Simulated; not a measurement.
## Au in Cu(111), 2x2: scattering by a point defect

Wanted: the reflection from a plane of defects, Au in Cu(111), 2x2, and the resistivity it implies.

Calculated with an electronic-structure code; plane-wave DFT, PBE, PAW files; ballistic transport by layer matching (Landauer), zero bias; PAW set soft_1, in the first sound run; inputs show where later runs differ.

### Step 1. Starting point

The cell holds 44 atoms: 43 Cu and 1 Au. Cell: a = 5.112 Å, b = 5.112 Å, c = 23.005 Å, α = 86.8°, β = 93.2°, γ = 120.0°. It derives from Cu. Regions: lead, 24 atoms (24 Cu); scattering region, 20 atoms (19 Cu and 1 Au). The structure is stacked along c, and the current runs across the ab planes.

### Step 2. Transmission at ideal sites

The defect sits in one plane of the supercell, all atoms on ideal sites; the layers about the cell's end are the lead. The mesh across the current, 12×12, is finer than the density's, because channels open and close sharply across the zone. Energies from -0.1 to 0.1 eV in steps of 0.05 eV are too few for the program's thermal sum, so it prints no conductance; for a metal the transmission near the Fermi level serves, at a fraction of the cost.

The input, input.yaml:

```yaml
crystal:
  lattice:
    - [5.1123254594, 0.0, 0.0]
    - [-2.5561627297, 4.4274037203, 0.0]
    - [-1.2780813649, 0.73790062, 22.9580794202]
  atoms:
    - { symbol: Cu, position: [0.0075757576, 0.9924242424, 0.0454545455] }
    - { symbol: Cu, position: [0.0075757576, 0.4924242424, 0.0454545455] }
    - { symbol: Cu, position: [0.5075757576, 0.9924242424, 0.0454545455] }
    - { symbol: Cu, position: [0.5075757576, 0.4924242424, 0.0454545455] }
    - { symbol: Cu, position: [0.1893939394, 0.3106060606, 0.1363636364] }
    - { symbol: Cu, position: [0.1893939394, 0.8106060606, 0.1363636364] }
    - { symbol: Cu, position: [0.6893939394, 0.3106060606, 0.1363636364] }
    - { symbol: Cu, position: [0.6893939394, 0.8106060606, 0.1363636364] }
    - { symbol: Cu, position: [0.3712121212, 0.1287878788, 0.2272727273] }
    - { symbol: Cu, position: [0.3712121212, 0.6287878788, 0.2272727273] }
    - { symbol: Cu, position: [0.8712121212, 0.1287878788, 0.2272727273] }
    - { symbol: Cu, position: [0.8712121212, 0.6287878788, 0.2272727273] }
    - { symbol: Cu, position: [0.053030303, 0.946969697, 0.3181818182] }
    - { symbol: Cu, position: [0.053030303, 0.446969697, 0.3181818182] }
    - { symbol: Cu, position: [0.553030303, 0.946969697, 0.3181818182] }
    - { symbol: Cu, position: [0.553030303, 0.446969697, 0.3181818182] }
    - { symbol: Cu, position: [0.2348484848, 0.2651515152, 0.4090909091] }
    - { symbol: Cu, position: [0.2348484848, 0.7651515152, 0.4090909091] }
    - { symbol: Cu, position: [0.7348484848, 0.2651515152, 0.4090909091] }
    - { symbol: Cu, position: [0.7348484848, 0.7651515152, 0.4090909091] }
    - { symbol: Au, position: [0.4166666667, 0.0833333333, 0.5] }
    - { symbol: Cu, position: [0.4166666667, 0.5833333333, 0.5] }
    - { symbol: Cu, position: [0.9166666667, 0.0833333333, 0.5] }
    - { symbol: Cu, position: [0.9166666667, 0.5833333333, 0.5] }
    - { symbol: Cu, position: [0.0984848485, 0.9015151515, 0.5909090909] }
    - { symbol: Cu, position: [0.0984848485, 0.4015151515, 0.5909090909] }
    - { symbol: Cu, position: [0.5984848485, 0.9015151515, 0.5909090909] }
    - { symbol: Cu, position: [0.5984848485, 0.4015151515, 0.5909090909] }
    - { symbol: Cu, position: [0.2803030303, 0.2196969697, 0.6818181818] }
    - { symbol: Cu, position: [0.2803030303, 0.7196969697, 0.6818181818] }
    - { symbol: Cu, position: [0.7803030303, 0.2196969697, 0.6818181818] }
    - { symbol: Cu, position: [0.7803030303, 0.7196969697, 0.6818181818] }
    - { symbol: Cu, position: [0.4621212121, 0.0378787879, 0.7727272727] }
    - { symbol: Cu, position: [0.4621212121, 0.5378787879, 0.7727272727] }
    - { symbol: Cu, position: [0.9621212121, 0.0378787879, 0.7727272727] }
    - { symbol: Cu, position: [0.9621212121, 0.5378787879, 0.7727272727] }
    - { symbol: Cu, position: [0.1439393939, 0.8560606061, 0.8636363636] }
    - { symbol: Cu, position: [0.1439393939, 0.3560606061, 0.8636363636] }
    - { symbol: Cu, position: [0.6439393939, 0.8560606061, 0.8636363636] }
    - { symbol: Cu, position: [0.6439393939, 0.3560606061, 0.8636363636] }
    - { symbol: Cu, position: [0.3257575758, 0.1742424242, 0.9545454545] }
    - { symbol: Cu, position: [0.3257575758, 0.6742424242, 0.9545454545] }
    - { symbol: Cu, position: [0.8257575758, 0.1742424242, 0.9545454545] }
    - { symbol: Cu, position: [0.8257575758, 0.6742424242, 0.9545454545] }
kpoints:
  mp_grid: { grid: [5, 5, 1] }
hamiltonian:
  xc: pbe
  pseudopotentials: { kind: paw, paw: { folder: soft_1 } }
scf:
  occupations: { method: fermi_dirac, width: 0.1 }
output:
  transmission: { leads: [[0, 4]], kmesh: [12, 12], e_range: [-0.1, 0.1], de: 0.05 }
  write_potential: true
  write_density: true
  volumetric_format: npy
  elf: true
```

Run with:

```bash
dft run input.yaml --threads 4 --pin off --max-ram 15360MiB --backend cpu --events-out ev --progress --plain --runs-dir out
```

Numbers of over 12 decimals in the logs are rounded to 6 here.

What it wrote:

```text
Engine: dft, aarch64-unknown-linux-gnu
Pseudopotentials: kind: paw
Pseudopotential: Cu, paw, valence charge 19, recommended cutoff 420 eV (normal), soft_1/Cu.paw
Pseudopotential: Au, paw, valence charge 19, recommended cutoff 420 eV (normal), soft_1/Au.paw
Functional definition: PBE
  parameter kappa = 0.804
  parameter beta = 0.066725
  exchange = pbe_x(kappa = kappa, mu = beta*pi^2/3)
  correlation = pbe_c(beta = beta)
Crystal: 44 atoms, lattice volume = 519.641 Å³
Basis set: ecut = 420 eV, 10219 PW (Γ)
Bands: 502, of which v1, the nominal top of the filled ones, is band 418 counted from 1 (417 counted from 0)
Symmetry: 4 space group operations
Space group: C2/m (ITA 12), of the structure as read, at distance tolerance 8.0e-5 Å
k-points: 9 of 25
Non-local potential: Cu, projectors of the file, l = 0: 3, l = 1: 2, l = 2: 3, l = 3: 1
Non-local potential: Au, projectors of the file, l = 0: 3, l = 1: 2, l = 2: 2, l = 3: 1
PAW form: soft (Blöchl's): semilocal exchange-correlation on the pseudo side does not see the compensation charge
PAW one-centre angular grid: Cu, 590 points (default); XC on 64 Gauss nodes
PAW one-centre angular grid: Au, 590 points (default); XC on 64 Gauss nodes
Initial density: superposition of atomic densities (chi_scale 0.1, normalization cell, long waves of neutral atoms (reshape's long-wave potential 3.64 eV rms, cloud 2.68 Å wide))
Initial wavefunctions: pseudopotential atomic-orbital guess
Functional: x = pbe(κ = 0.804, μ = 0.219515), c = pbe(β = 0.066725)
SCF iter   1: F=—  HF=-298080.875209 eV  |F-HF|=—  |Δ(HF+E_count)|=         —  Δρ=2.61e-1  dr2=5.77e2  ethr=3.10e-3  ⟨swp⟩=4.8  Hψ=13470  notcnv=0  defer=16
preconditioner: auto → Kerker (q_TF=auto, 2.953 Å⁻¹)  [metal: Δε(μ)=0.017 eV  Ē_g=9.339 eV  σ=0.100 eV  W_gap=0.04  n_scr=240 (ndim 8)  ℏωp=35.8 eV  f_vac=0.000  D(μ)=24.17/eV (n_scr^D=226)]
SCF iter   2: F=—  HF=-298045.746084 eV  |F-HF|=—  |Δ(HF+E_count)|=    3.51e1  Δρ=9.28e-2  dr2=1.57e2  ethr=3.10e-3  ⟨swp⟩=2.0  Hψ=8546  notcnv=0  defer=526
SCF iter   3: F=—  HF=-298037.342301 eV  |F-HF|=—  |Δ(HF+E_count)|=    8.40e0  Δρ=5.50e-2  dr2=4.22e1  ethr=3.10e-3  ⟨swp⟩=2.0  Hψ=5504  notcnv=0  defer=544
SCF iter   4: F=—  HF=-298034.470714 eV  |F-HF|=—  |Δ(HF+E_count)|=    2.87e0  Δρ=2.05e-2  dr2=2.00e1  ethr=3.10e-3  ⟨swp⟩=2.0  Hψ=6229  notcnv=0  defer=544
SCF iter   5: F=—  HF=-298034.667016 eV  |F-HF|=—  |Δ(HF+E_count)|=   1.96e-1  Δρ=1.67e-2  dr2=1.58e1  ethr=2.39e-3  ⟨swp⟩=1.0  Hψ=5202  notcnv=0  defer=544
SCF iter   6: F=—  HF=-298034.178476 eV  |F-HF|=—  |Δ(HF+E_count)|=   4.89e-1  Δρ=1.38e-2  dr2=9.76e0  ethr=1.89e-3  ⟨swp⟩=2.0  Hψ=4107  notcnv=0  defer=544
SCF iter   7: F=—  HF=-298034.081028 eV  |F-HF|=—  |Δ(HF+E_count)|=   9.74e-2  Δρ=1.14e-2  dr2=6.82e0  ethr=1.17e-3  ⟨swp⟩=1.0  Hψ=5064  notcnv=0  defer=553
SCF iter   8: F=—  HF=-298033.881400 eV  |F-HF|=—  |Δ(HF+E_count)|=   2.00e-1  Δρ=6.79e-3  dr2=2.83e0  ethr=8.16e-4  ⟨swp⟩=2.0  Hψ=4034  notcnv=0  defer=553
SCF iter   9: F=—  HF=-298033.801721 eV  |F-HF|=—  |Δ(HF+E_count)|=   7.97e-2  Δρ=4.31e-3  dr2=1.04e0  ethr=3.39e-4  ⟨swp⟩=1.3  Hψ=5207  notcnv=0  defer=553
SCF iter  10: F=—  HF=-298033.762373 eV  |F-HF|=—  |Δ(HF+E_count)|=   3.93e-2  Δρ=8.92e-4  dr2=3.22e-2  ethr=1.24e-4  ⟨swp⟩=2.1  Hψ=5073  notcnv=0  defer=553
SCF iter  11: F=—  HF=-298033.762785 eV  |F-HF|=—  |Δ(HF+E_count)|=   4.11e-4  Δρ=2.43e-4  dr2=2.59e-3  ethr=3.85e-6  ⟨swp⟩=1.2  Hψ=5215  notcnv=0  defer=555
SCF iter  12: F=—  HF=-298033.762911 eV  |F-HF|=—  |Δ(HF+E_count)|=   1.26e-4  Δρ=2.08e-4  dr2=6.74e-4  ethr=3.10e-7  ⟨swp⟩=2.0  Hψ=5350  notcnv=0  defer=555
SCF iter  13: F=—  HF=-298033.762892 eV  |F-HF|=—  |Δ(HF+E_count)|=   1.90e-5  Δρ=1.04e-4  dr2=1.84e-4  ethr=8.06e-8  ⟨swp⟩=2.1  Hψ=7592  notcnv=0  defer=555
SCF iter  14: F=—  HF=-298033.762886 eV  |F-HF|=—  |Δ(HF+E_count)|=   5.99e-6  Δρ=3.76e-5  dr2=2.90e-5  ethr=2.20e-8  ⟨swp⟩=2.0  Hψ=6447  notcnv=0  defer=555
SCF iter  15: F=—  HF=-298033.762740 eV  |F-HF|=—  |Δ(HF+E_count)|=   1.46e-4  Δρ=1.45e-5  dr2=4.51e-6  ethr=3.47e-9  ⟨swp⟩=2.0  Hψ=4889  notcnv=0  defer=555
SCF iter  16: F=—  HF=-298033.762740 eV  |F-HF|=—  |Δ(HF+E_count)|=   8.09e-8  Δρ=1.40e-5  dr2=4.23e-6  ethr=5.40e-10  ⟨swp⟩=2.0  Hψ=6071  notcnv=0  defer=555
SCF iter  17: F=—  HF=-298033.762740 eV  |F-HF|=—  |Δ(HF+E_count)|=   1.38e-7  Δρ=5.15e-6  dr2=1.79e-7  ethr=5.06e-10  ⟨swp⟩=1.2  Hψ=3962  notcnv=0  defer=555
SCF iter  18: F=—  HF=-298033.762740 eV  |F-HF|=—  |Δ(HF+E_count)|=   1.46e-8  Δρ=2.89e-6  dr2=1.89e-7  ethr=1.20e-11  ⟨swp⟩=8.7  Hψ=17310  notcnv=0
SCF iter  19: F=-298033.762740 eV  HF=-298033.762740 eV  |F-HF|=3.21e-8  |Δ(HF+E_count)|=   3.32e-9  Δρ=1.84e-6  dr2=2.93e-8  ethr=1.20e-11  ⟨swp⟩=1.0  Hψ=8513  notcnv=0
SCF 1 converged in 19 iterations: F = -298033.762740 eV  dr2 = 2.93e-8
  greatest PAW one-centre occupation: 1.000 electrons in one spin orbital (limit 2), on the Au atom at site 20 (counted from 0), in its partial waves of l = 0
transmission: 151 of 1505 steps passed
transmission: 303 of 1505 steps passed
[...]
transmission: 1505 of 1505 steps passed
SCF converged after 19 iterations
Free energy (F): -298033.762740 eV
Harris-Foulkes:  -298033.762740 eV  (|F-HF|=3.21e-8)
Internal energy: -298033.226889 eV  (E = F + TS)
E sigma→0 (E₀):  -298033.494814 eV
Entropy (-TS):   -0.535851 eV (-12.178 meV/atom)
Fermi energy:    16.679444 eV
--- Per-component energies (eV) ---
  E_band       = -15808.373040
  E_kinetic    = 11839.660764
  E_local      = -194811.017174  (includes V_loc(G=0)·N_el)
  E_nonlocal   = 38355.186229
  E_hartree    = 82583.240657
  E_xc         = -3187.582090
  E_vxc        = -4099.929110  (∫ρ·V_xc dr)
  E_paw        = -87767.193566  (= ΣΔE_a)
  E_vpaw       = -32258.823601  (= ΣTr[D̂ρ^β])
  E_aug_tail   = 0.045862  (compensation charges beyond the density's cutoff)
  E_ewald      = -145045.567572
  E_smearing   = -0.535851  (= −TS)
  E_closure    = 0.000000  (closes the sum)
  Σ components = -298033.762740   (vs F -298033.762740, Δ=0.00e0)
--- Band table (eV; the first three rows and the last of 9) ---
  k-point 0: bands = [... 414 lower, 16.5218, 16.9086, 16.9660, 17.2619, 17.2715, 17.3191, 17.3367, 17.5266, ... 80 higher]
  k-point 1: bands = [... 414 lower, 16.4292, 16.4327, 16.4706, 16.5920, 16.6846, 16.6901, 16.7362, 16.8617, ... 80 higher]
  k-point 2: bands = [... 414 lower, 16.4445, 16.4801, 16.5224, 16.6163, 16.6726, 16.7973, 17.0512, 17.1133, ... 80 higher]
  k-point 8: bands = [... 414 lower, 16.4594, 16.5141, 16.5433, 16.5563, 16.6153, 16.7902, 16.8132, 16.9375, ... 80 higher]
--- Transmission ---
  basis      : 199 plane waves across, 35 finite elements along
  points     : 43, standing for a mesh of 12 x 12
  energies   : 5 from -0.100000 to 0.100000 eV about the Fermi level, 0.050000 eV apart; the leads are filled to 0.000000 eV, and channels, transmission and decay are at 0.000000 eV
  crystal 0  : Cu4, at the sites [0, 4], period 2.0871 Å, over 20.87 Å; its Hamiltonian steps by up to 2.8 meV
    offset         : up to 0.0000 Å between an atom of the period and one for which it stands
    channels       : 3.145833e0 a spin
    conductance    : none, the energies end too early or step too widely for 300 K: set another output.transmission.e_range or a lower de, or, where they end at an eighth of basis.ecutwfc, a higher one
  junction   : crystal 0 to crystal 0, 0.70 to 21.57 Å
    transmission   : 3.051060e0 a spin
    conductance    : none, the energies end too early or step too widely for 300 K: set another output.transmission.e_range or a lower de, or, where they end at an eighth of basis.ecutwfc, a higher one
```

Run time: 4.7 min. Hardware: 4 threads of Arm Neoverse V2, shared host; peak memory 5.1 GiB.

This step gave:

```
free energy                                    : -298033.7627 eV
energy at zero smearing                        : -298033.4948 eV
Fermi energy                                   : 16.68 eV
cell area                                      : 22.63 Å²
transmission per spin nearest the Fermi level  : 3.051
open channels per spin nearest the Fermi level : 3.146
step of the lead's potential                   : 2.8 meV
```

Per spin. Transmission, zone mean against energy, zero at the Fermi level:

```csv
energy (eV),"transmission, zone mean"
-0.1000,3.03
-0.0500,3.04
0.0000,3.05
0.0500,3.03
0.1000,3.06
```

Per spin. The open channels, zone mean, lead by energy, zero at the Fermi level:

```csv
energy (eV),"open channels, zone mean, lead"
-0.1000,3.15
-0.0500,3.15
0.0000,3.15
0.0500,3.12
0.1000,3.15
```

Transmission over k1 and k2. At 0.0000 eV from the Fermi level.

Ten even steps from '0' (2.88) to '9' (3.83):
```
050000500000
007111700000
001911910000
001100011000
001100001100
457900000975
000110000110
000011000110
000001911910
000000711170
000000500005
400000400000
```
Columns: k1 (b1) from -0.5 to 0.417; rows upwards: k2 (b2) from -0.5 to 0.417.

Open channels over k1 and k2. At 0.0000 eV from the Fermi level.

Values, 12 rows by 12 columns:
```
3.00 4.00 3.00 3.00 3.00 3.00 4.00 3.00 3.00 3.00 3.00 3.00
3.00 3.00 4.00 3.00 3.00 3.00 4.00 3.00 3.00 3.00 3.00 3.00
3.00 3.00 3.00 4.00 3.00 3.00 4.00 3.00 3.00 3.00 3.00 3.00
3.00 3.00 3.00 3.00 3.00 3.00 3.00 3.00 3.00 3.00 3.00 3.00
3.00 3.00 3.00 3.00 3.00 3.00 3.00 3.00 3.00 3.00 3.00 3.00
4.00 4.00 4.00 4.00 3.00 3.00 3.00 3.00 3.00 4.00 4.00 4.00
3.00 3.00 3.00 3.00 3.00 3.00 3.00 3.00 3.00 3.00 3.00 3.00
3.00 3.00 3.00 3.00 3.00 3.00 3.00 3.00 3.00 3.00 3.00 3.00
3.00 3.00 3.00 3.00 3.00 3.00 4.00 3.00 3.00 4.00 3.00 3.00
3.00 3.00 3.00 3.00 3.00 3.00 4.00 3.00 3.00 3.00 4.00 3.00
3.00 3.00 3.00 3.00 3.00 3.00 4.00 3.00 3.00 3.00 3.00 4.00
4.00 3.00 3.00 3.00 3.00 3.00 4.00 3.00 3.00 3.00 3.00 3.00
```
Columns: k1 (b1) from -0.5 to 0.417; rows upwards: k2 (b2) from -0.5 to 0.417.

Valence density in the ca plane at fractional y = 0.083, with atoms of Au and Cu within 0.2 Å of it. It is the smooth field of the valence electrons, not physical close to the nuclei.

Ten steps, logarithmic in the rise over the least value, from '0' (0 e/Å³) to '9' (49 e/Å³), each cell a mean:
```
00000025531000000000000489620000000000003786
00000148851000000000000489620000000000001453
00000047841000000000000245300000000122100110
00000024420011100001100011000011000243100000
00000001100023310012100001000011000233100111
00000000000024310011100123210011000011001353
00000001100012100000001355420000000000003796
00000025531000000000002467631000000000003786
00000148851000000000002466531000000000001453
00000047841000000000001355410000000122100110
00000024420011100001100122100011000243100000
00000001100023310012100000000011000233100111
00000000000024310011100011100011000011001353
00000001100012100000000246310000000000003796
```
Columns run along c (16.0 Å, from fractional 0.11 to 0.80 of the cell), rows up along a (5.1 Å). Atoms in or near the plane, at fractional coordinates: Au at (0.50, 0.42), Cu at (0.50, 0.92), Cu at (0.77, 0.46), Cu at (0.77, 0.96).

Electrostatic potential energy in the ca plane at fractional y = 0.083, with atoms of Au and Cu within 0.2 Å of it. With pseudopotentials it is smooth inside the atoms' cores, unlike the true potential.

Ten even steps from '0' (-44 eV) to '9' (19 eV), each cell a mean:
```
99999962258999999999998400169999999999995001
99999830027999999999998400179999999988997435
99999830038999999999999733589988999766899888
99999964469986789988899988899877898634799999
99999998899963479986799998999877899645899878
99999999999853479987899865789988999878997424
99999998789976799999998522369999999999995000
99999962258999999999997311258999999999995001
99999830027999999999997311259999999988997435
99999830038999999999998532479988999766899888
99999964469986789988899876899877898634799999
99999998899963479986799999999877899645899878
99999999999853479987899987899988999878997424
99999998789976799999999731489999999999995000
```
Columns run along c (16.0 Å, from fractional 0.11 to 0.80 of the cell; values clipped at the 3rd and 97th percentile), rows up along a (5.1 Å). Atoms in or near the plane, at fractional coordinates: Au at (0.50, 0.42), Cu at (0.50, 0.92), Cu at (0.77, 0.46), Cu at (0.77, 0.96).

ELF in the ca plane at fractional y = 0.083, with atoms of Au and Cu within 0.2 Å of it. It is the smooth field of the valence electrons, not physical close to the nuclei.

Ten even steps from '0' (0.15) to '9' (0.76), each cell a mean:
```
11111000000110001111210048101221111111200141
11111003400121111111210036001111111000100000
11111002200110001110110000001000010000010000
11111000000000001100001000010000010000001101
10001100001000000000001111110000010000001000
10000111111000000000001233321000010000010000
10001100000000001100012456532100111001100151
11111000000110011111122589642211111111200141
11111003400121111111122579642111111000100000
11111002200110001100112455431000010000010000
11111000000000001100001233211000010000001101
10001100001000000000001111110000010000001000
10000111111000000000001000001000010000010000
10001100000000001100010000001111111001100151
```
Columns run along c (16.0 Å, from fractional 0.11 to 0.80 of the cell), rows up along a (5.1 Å). Atoms in or near the plane, at fractional coordinates: Au at (0.50, 0.42), Cu at (0.50, 0.92), Cu at (0.77, 0.46), Cu at (0.77, 0.96).

Over the solved energies the transmission per spin lies between 3.03 and 3.06, out of 3.14 channels of the lead on average (up to 3.15).

### Step 3. Resistance at ideal sites

This step: plane-wave DFT, PBE, PAW files; ballistic transport by layer matching (Landauer), zero bias; area resistance of the defect plane and resistivity an atomic per cent; PAW set soft_1.

Numbers from this step:

| Quantity | Value |
| --- | --- |
| area resistance | 0.02910 fΩ m² |
| T over the leads' mean channel count | 0.9697 |
| resistivity per at.% scaled from this dense plane, with the factor 3/4 for isotropic scattering | 0.4183 µΩ cm |

Averaged over the energies near the Fermi level, 97.0 % of the channels pass, which makes 0.0291 fΩ m².

By hand, with T and the leads' channels N averaged over the energies near the Fermi level: RA = A (h/2e²)(1/T − 1/N) = 22.63×10⁻²⁰ m² × 12 906 Ω × (1/3.042 − 1/3.137) = 0.0291 fΩ m². Per atomic per cent: RA × A / V_atom × 0.01 × 3/4 = 0.418 µΩ cm, with the host's V_atom = 11.81 Å³.

(Continued in part 2 of 3.)

[Logs are printed without paths, hosts, clocks, repeated set-up lines and the standing remarks that a program may print on its own settings, such as how far it seeks lower states.]

[Hosts, paths, dates, database ids (printed as entryN), source tags and the programs' standing remarks are cut or masked in the printed files.]
